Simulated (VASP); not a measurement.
# Al3GaN4 (Pm) in VASP: a series of runs, part 2 of 2

VASP 6.6.1.

**3. Relaxation of cell and atoms, PBEsol**

The input, INCAR:

```
PREC = Accurate ; ENCUT = 600
EDIFF = 1E-7 ; ISMEAR = 0
SIGMA = 0.03 ; LREAL = F
LASPH = T ; NELM = 80
ALGO = Normal ; ISIF = 3
LWAVE = F ; LCHARG = F
GGA = PS ; IBRION = 2
NSW = 90 ; EDIFFG = -0.005
KPAR = 4
```

The input, KPOINTS:

```
regular mesh
0
Gamma
  10 6 6
```

The input, POSCAR:

```
Al3GaN4                                 
1.0
    1.5645447146      2.7098709400      0.0000000000
   -0.0014081581      0.0008130005      5.0422701576
    4.6902782624     -2.7079334209     -0.0017515738
  Ga              Al              N             
     1     3     4
Direct
     0.5000000000000002    0.0009688937200104    0.8337645802604652
     0.9999999999999998    0.0002226018020237    0.3326281323174434
     0.5000000000000003    0.4994680988666403    0.1683211709634261
     0.9999999999999997    0.4994379947465236    0.6652182477510736
     0.5000000000000001    0.3891445405631613    0.8337271677681067
     0.9999999999999999    0.3780607305680737    0.3328240479512052
     0.5000000000000023    0.8773503450803739    0.1736448222217061
     0.9999999999999977    0.8753467946532034    0.6598718307665736
```

Potentials or basis: VASP PAW PBE potentials, release 64 (Ga_d, Al, N).

Started as:

```bash
$ cat potpaw_PBE.64/Ga_d/POTCAR potpaw_PBE.64/Al/POTCAR potpaw_PBE.64/N/POTCAR > POTCAR
$ mpirun -np 4 vasp_std > vasp.out
```

OUTCAR:

```text
PREC = Accurate
   ENCUT = 600
   EDIFF = 1E-7
   ISMEAR = 0
   LREAL = F
   LASPH = T
   NELM = 80
   ISIF = 3
   GGA = PS
   IBRION = 2
   NSW = 90
   EDIFFG = -0.005

 ion  position               nearest neighbor table
   1  0.500  0.001  0.834-   8 1.93   8 1.93   7 1.94   5 1.96   3 3.10   4 3.10   4 3.10   4 3.11
                             4 3.11   3 3.11   2 3.12   2 3.12   2 3.13   2 3.13
   2  0.000  0.000  0.333-   8 1.88   7 1.89   7 1.89   6 1.91   4 3.09   3 3.10   3 3.10   3 3.10
                             3 3.10   4 3.10   1 3.12   1 3.12   1 3.13   1 3.13
   3  0.500  0.499  0.168-   5 1.90   6 1.90   6 1.90   7 1.91   2 3.10   2 3.10   1 3.10   2 3.10
                             2 3.10   1 3.11   4 3.11   4 3.11   4 3.14   4 3.14
   4  0.000  0.499  0.665-   5 1.89   5 1.89   8 1.90   6 1.90   2 3.09   1 3.10   1 3.10   2 3.10
                             1 3.11   1 3.11   3 3.11   3 3.11   3 3.14   3 3.14
   5  0.500  0.389  0.834-   4 1.89   4 1.89   3 1.90   1 1.96
   6  0.000  0.378  0.333-   4 1.90   3 1.90   3 1.90   2 1.91
   7  0.500  0.877  0.174-   2 1.89   2 1.89   3 1.91   1 1.94
   8  0.000  0.875  0.660-   2 1.88   4 1.90   1 1.93   1 1.93

  LATTYP: Found a simple monoclinic cell.
 ALAT       =     5.0422704198
 B/A-ratio  =     0.6205715227
 C/A-ratio  =     1.0740929520
 COS(beta)  =    -0.0006458891

  Lattice vectors:

 A1 = (  -0.0014081581,   0.0008130005,   5.0422701576)
 A2 = (  -1.5645447146,  -2.7098709400,   0.0000000000)
 A3 = (   4.6902782624,  -2.7079334209,  -0.0017515738)

Analysis of symmetry for initial positions (statically):
=====================================================================
 Subroutine PRICEL returns:
 Original cell was already a primitive cell.

 Routine SETGRP: Setting up the symmetry group for a
 simple monoclinic supercell.

 Subroutine GETGRP returns: Found  2 space group operations
 (whereof  2 operations were pure point group operations)
 out of a pool of  4 trial point group operations.

The static configuration has the point symmetry C_1h.

Analysis of symmetry for dynamics (positions and initial velocities):
=====================================================================
 Subroutine PRICEL returns:
 Original cell was already a primitive cell.

 Routine SETGRP: Setting up the symmetry group for a
 simple monoclinic supercell.

 Subroutine GETGRP returns: Found  2 space group operations
 (whereof  2 operations were pure point group operations)
 out of a pool of  4 trial point group operations.

The dynamic configuration has the point symmetry C_1h.

 Subroutine INISYM returns: Found  2 space group operations
 (whereof  2 operations are pure point group operations),
 and found     1 'primitive' translations

----------------------------------------------------------------------------------------
[... 154 lines left out ...]
  free energy    TOTEN  =       -60.07356863 eV

  energy without entropy =      -60.07356863  energy(sigma->0) =      -60.07356863

------------------------ aborting loop because EDIFF is reached ----------------------------------------

  FORCE on cell =-STRESS in cart. coord.  units (eV):
  Direction    XX          YY          ZZ          XY          YZ          ZX
  --------------------------------------------------------------------------------------
  -------------------------------------------------------------------------------------
  Total        0.0072441      0.0063642     -0.0162458     -0.0007620     -0.0010751      0.0018622
  in kB        0.1358262      0.1193278     -0.3046069     -0.0142881     -0.0201584      0.0349167
  external PRESSURE =      -0.0164843 kB  Pullay stress =       0.0000000 kB

 VOLUME and BASIS-vectors are now :
 -----------------------------------------------------------------------------
  energy-cutoff  :      600.00
  volume of cell :       85.45
      direct lattice vectors                 reciprocal lattice vectors
     1.564544715  2.709870940  0.000000000     0.159790895  0.276765948 -0.000000000
    -0.001408158  0.000813000  5.042270158     0.000055548 -0.000032070  0.198323389
     4.690278262 -2.707933421 -0.001751574     0.159905241 -0.092321334  0.000059542

 POSITION                                       TOTAL-FORCE (eV/Angst)
 -----------------------------------------------------------------------------------
      4.69286     -0.90284      0.00343        -0.001060      0.000612      0.003111
      1.56012     -0.90073      0.00054         0.001877     -0.001084      0.001205
      1.57104      0.89954      2.51816         0.001075     -0.000620     -0.005234
      3.11936     -1.80096      2.51714        -0.001170      0.000676      0.004465
      4.69214     -0.90243      1.96071        -0.003084      0.001781      0.000298
      1.56051     -0.90096      1.90570         0.002469     -0.001425     -0.002171
      1.59548      0.88543      4.42353        -0.001242      0.000717     -0.002262
      3.09375     -1.78618      4.41258         0.001135     -0.000655      0.000588
 -----------------------------------------------------------------------------------
    total drift:                               -0.000006      0.000004      0.000367

  FREE ENERGIE OF THE ION-ELECTRON SYSTEM (eV)
  ---------------------------------------------------
  free  energy   TOTEN  =       -60.0735686285 eV

  energy  without entropy=      -60.0735686285  energy(sigma->0) =      -60.07356863

--------------------------------------- Ionic step        2  -------------------------------------------

 number of electron      42.0000006 magnetization

 Free energy of the ion-electron system (eV)
  ---------------------------------------------------
  ext. energy  EPLUGINS =         0.00000000
  ---------------------------------------------------
  free energy    TOTEN  =       -60.07357200 eV

  energy without entropy =      -60.07357200  energy(sigma->0) =      -60.07357200

 E-fermi :   5.9245     XC(G=0): -11.3252

 val. band max:        5.7886483589   @ k =   0.0000   0.0000   0.0000
 cond. band min:       9.2919058444   @ k =   0.0000   0.0000   0.0000
 fundamental gap:      3.5032574856
 Fermi energy:         5.9244963544

 k-point     1 :       0.0000    0.0000    0.0000
  band No.  band energies     occupation
      1      -9.5567      2.00000
      2      -8.1693      2.00000
      3      -8.1232      2.00000
      4      -7.2012      2.00000
      5      -7.0128      2.00000
      6      -6.9226      2.00000
[... 685 lines left out ...]
     25      12.2905      0.00000
     26      14.0548      0.00000

 [... further k-points ...]

------------------------ aborting loop because EDIFF is reached ----------------------------------------

  FORCE on cell =-STRESS in cart. coord.  units (eV):
  Direction    XX          YY          ZZ          XY          YZ          ZX
  --------------------------------------------------------------------------------------
  -------------------------------------------------------------------------------------
  Total       -0.0011847     -0.0011579      0.0102662      0.0000232     -0.0000833      0.0001443
  in kB       -0.0222138     -0.0217117      0.1924922      0.0004348     -0.0015612      0.0027051
  external PRESSURE =       0.0495223 kB  Pullay stress =       0.0000000 kB

 VOLUME and BASIS-vectors are now :
 -----------------------------------------------------------------------------
  energy-cutoff  :      600.00
  volume of cell :       85.45
      direct lattice vectors                 reciprocal lattice vectors
     1.564600608  2.709967750 -0.000000000     0.159785187  0.276756061 -0.000000000
    -0.001351601  0.000780347  5.041776158     0.000053318 -0.000030783  0.198342819
     4.690495578 -2.708058888 -0.001681174     0.159897832 -0.092317056  0.000057154

 POSITION                                       TOTAL-FORCE (eV/Angst)
 -----------------------------------------------------------------------------------
      4.69302     -0.90287      0.00363         0.000190     -0.000110     -0.000517
      1.56028     -0.90083      0.00062        -0.000274      0.000158     -0.004178
      1.57119      0.89952      2.51767        -0.001305      0.000754     -0.003154
      3.11947     -1.80103      2.51715         0.000357     -0.000206      0.000581
      4.69222     -0.90241      1.96059        -0.000166      0.000096      0.002640
      3.12532      1.80889      1.90543         0.000624     -0.000360      0.000700
      1.59553      0.88546      4.42300         0.000258     -0.000149      0.000447
      3.09400     -1.78632      4.41222         0.000317     -0.000183      0.003481
 -----------------------------------------------------------------------------------
    total drift:                                0.000024     -0.000014      0.000547

  FREE ENERGIE OF THE ION-ELECTRON SYSTEM (eV)
  ---------------------------------------------------
  free  energy   TOTEN  =       -60.0735719992 eV

  energy  without entropy=      -60.0735719992  energy(sigma->0) =      -60.07357200

 reached required accuracy - stopping structural energy minimisation
```

Wall time 97 s (4 MPI ranks of Intel Xeon 6975P-C (Granite Rapids), shared host); peak memory 0.43 GiB.

Results:

* Free energy: -60.0736 eV
* Energy gained by relaxing: 0.0 meV/atom
* Ionic steps: 2
* Pressure after relaxing: 0.0 GPa
* Largest force after relaxing: 0.004 eV/Å
* Band gap on the k mesh: 3.50 eV, direct

Forces in eV/Å, atoms in the order of the input:
```
Ga   0.000  0.000 -0.001
Al   0.000  0.000 -0.004
Al  -0.001  0.001 -0.003
Al   0.000  0.000  0.001
N    0.000  0.000  0.003
N    0.001  0.000  0.001
N    0.000  0.000  0.000
N    0.000  0.000  0.003
```

Final structure:
```
Ga Al N
1.0
     1.56460    2.70997    0.00000
    -0.00135    0.00078    5.04178
     4.69050   -2.70806   -0.00168
Ga Al N
1 3 4
Direct
  0.50000 0.00100 0.83375
  0.00000 0.00023 0.33265
  0.50000 0.49942 0.16833
  0.00000 0.49948 0.66521
  0.50000 0.38915 0.83370
  0.00000 0.37804 0.33285
  0.50000 0.87733 0.17363
  0.00000 0.87535 0.65988
```

Caveat: the PAW data sets were made with another functional, which shifts forces and pressure a little.
